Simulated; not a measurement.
**Trial structures of BC7: starts and ends**

The calculation used DFT PBE, scalar-relativistic, plane waves, PAW. All cells share a 420 eV cutoff and Γ-centred k meshes spaced about 0.3 Å⁻¹ or finer (0.25 for metals, 2π included). No spin polarisation in the final relaxations.

Each guess was relaxed in cell and atoms at zero pressure, within the symmetry of its start. These are static total energies at zero pressure. Coordination counts C atoms around B (those within 1.25 times the shortest such distance or 1.15 times the sum of covalent radii, 1.27 where that leaves under three).

| guess | made from | start group | V start (Å³/atom) | end group | V end (Å³/atom) | coordination at the end | gap on mesh (eV) | E over the lowest end (meV/atom) |
| --- | --- | --- | --- | --- | --- | --- | --- | --- |
| 1 | a cell proposed by chemical analogy | P-6m2 | 10.4 | P-6m2 | 10.5 | B 3 | 0 | 31 |
| 2 | a cell proposed by chemical analogy | P6_3/mmc | 10.4 | P6_3/mmc | 11.7 | B 3 | 0 | 31 |
| 3 | a cell proposed by chemical analogy | P6/mmm | 10.4 | P6/mmm | 11.9 | B 3 | 0 | 0 |
| 4 | a cell proposed by chemical analogy | P-4m2 | 10.4 | P-4m2 | 5.9 | B 4 | 0 | 66 |
| 5 | a cell proposed by chemical analogy | R3m | 10.4 | ? | ? | ? | ? | ? |
| 6 | a cell proposed by chemical analogy | P-43m | 10.4 | P-43m | 5.9 | B 4 | 0 | 138 |

Guess 5 as it starts:

```cif
data_structure
_symmetry_space_group_name_H-M 'R3m:H'
_symmetry_Int_Tables_number 160
_cell_length_a 5.2251
_cell_length_b 5.2251
_cell_length_c 10.5971
_cell_angle_alpha 90.000
_cell_angle_beta 90.000
_cell_angle_gamma 120.000
_cell_volume 250.56
loop_
_atom_site_label
_atom_site_type_symbol
_atom_site_symmetry_multiplicity
_atom_site_Wyckoff_symbol
_atom_site_fract_x
_atom_site_fract_y
_atom_site_fract_z
_atom_site_occupancy
B1 B 3 a 0.00000 0.00000 0.00000 1
C1 C 9 b 0.00000 0.50000 0.00000 1
C2 C 9 b 0.50000 0.99999 0.33333 1
C3 C 3 a 0.33333 0.66667 0.00000 1
```

Question: Fill in the missing row: what does this guess relax into, and where does it rank?

Answer: It ends in space group R3m (No. 160), with a = 5.040 Å, c = 12.976 Å, 11.9 Å³/atom and no gap; its coordination is B 3. It lies 31 meV/atom over the lowest end, within the noise of guess 2 and below guess 4. Counting C atoms around B, this end and the lowest (guess 3) both have B 3. This end and the lowest (guess 3) both hold C–C nets.

```cif
data_structure
_symmetry_space_group_name_H-M 'R3m:H'
_symmetry_Int_Tables_number 160
_cell_length_a 5.0395
_cell_length_b 5.0395
_cell_length_c 12.9763
_cell_angle_alpha 90.000
_cell_angle_beta 90.000
_cell_angle_gamma 120.000
_cell_volume 285.40
loop_
_atom_site_label
_atom_site_type_symbol
_atom_site_symmetry_multiplicity
_atom_site_Wyckoff_symbol
_atom_site_fract_x
_atom_site_fract_y
_atom_site_fract_z
_atom_site_occupancy
B1 B 3 a 0.00000 0.00000 0.00002 1
C1 C 9 b 0.66286 0.83143 0.33333 1
C2 C 9 b 0.82860 0.65720 0.00000 1
C3 C 3 a 0.00000 0.00000 0.33331 1
```

Formation energies are uncorrected and refer to the elements' standard structures at the same level.

Question: Is the lowest end bound against the elements?

Answer: No: its formation energy is +0.13 eV/atom. The separate elements lie lower, so it is unstable against them.

For metals, differences of a few meV/atom aren't resolved. Weakly bound directions are ill-defined at this level, which has no dispersion term (P6/mmm, P-6m2, P6_3/mmc, R3m), and this can change margins and order among such cells. The zero gap of P6/mmm may come from the functional, which often closes small gaps, or the cell may be a true semimetal. In P-6m2, R3m, P-4m2, P-43m an odd number of electrons in the primitive cell allows no gap without spin; a larger cell or a magnetic state could open one. The reference form of C is held partly by dispersion forces, which this level lacks. With atoms moved at random, P-6m2 came back. The P6/mmm cell has imaginary phonons, to 69i cm⁻¹ on its k mesh, which in a cell without a gap can be an artefact. Without a clear test, and held by symmetry: P6_3/mmc, R3m, P-4m2 and P-43m. A lower structure may well exist outside this small set. Some structure types and database cells were kept out of the candidates from the start, so a known form may be missing.

The four ends with three-coordinate boron all lie below the two with four-coordinate boron, which take up roughly half the volume per atom. This is the graphite–diamond contrast carried over to a boron-substituted carbon. Boron brings one electron fewer than carbon. In a planar net the missing electron can be taken from delocalised π states, whereas in a tetrahedral framework it has to come from σ bonding states, which probably adds to the cost of the dense forms. Their much smaller volume means that compression would favour them, so their place here doesn't rule them out as high-pressure products.

Three layered ends share the same relative energy despite volumes from 10.5 to 11.9 Å³/atom, which suggests that stacking and spacing matter little at this level. The lower energy of P6/mmm may then reflect how boron is distributed in the nets, though missing interlayer attraction could also contribute. Since boron carbide is a known stable compound, decomposition into it and carbon would be a stricter test than decomposition into the elements.

Time and hardware: 12 of the runs behind this (PBE cell relaxation; inputs of 8 to 16 atoms) needed 11 s to 1.9 min of wall time each (median 19 s), on one thread of Arm Neoverse V2. Launch command: `dft run input.yaml --threads 1 --pin off --max-ram 2560MiB --backend cpu --events-out ev --progress --plain --runs-dir out`. The hosts were shared, and the program was a development build.
